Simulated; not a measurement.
Cd₃Te₂ (P-4m2) at 2 levels of theory

One geometry, relaxed with PBE; plane waves with PAW potentials, scalar-relativistic. No spin polarisation. Gaps are the least over mesh and band path; pressure is positive in compression.

Space group P-4m2 (No. 115). a = 4.626 Å, b = 4.626 Å, c = 9.592 Å, α = 90.00°, β = 90.00°, γ = 90.00°
```csv
atom,site,symmetry,x,y,z
Cd,2f,2mm.,0.5000,0.5000,0.3585
Cd,1a,-4m2,0.0000,0.0000,0.0000
Te,2g,2mm.,0.0000,0.5000,0.1762
```

```csv
level,cutoff (eV),k mesh,gap (eV),pressure (GPa)
PBE,420,8×8×4,0.21,0.0
```

Q: What comes out on the same cell with r2SCAN?

A:
```
 level  cutoff (eV)  k mesh  gap (eV)  pressure (GPa)
r2SCAN          500   8×8×4      0.61            -1.0
```

Spin-orbit coupling matters for the bands of heavy elements and is left out.

It was reached by relaxing an invented guess, and it needn't be the stable form of this composition.

Cost: 4 of the runs behind this (inputs of 5 atoms) took 51 s to 6.5 min of wall time each, on one thread of Arm Neoverse V2. The hosts were shared with other jobs. The program was a development build.
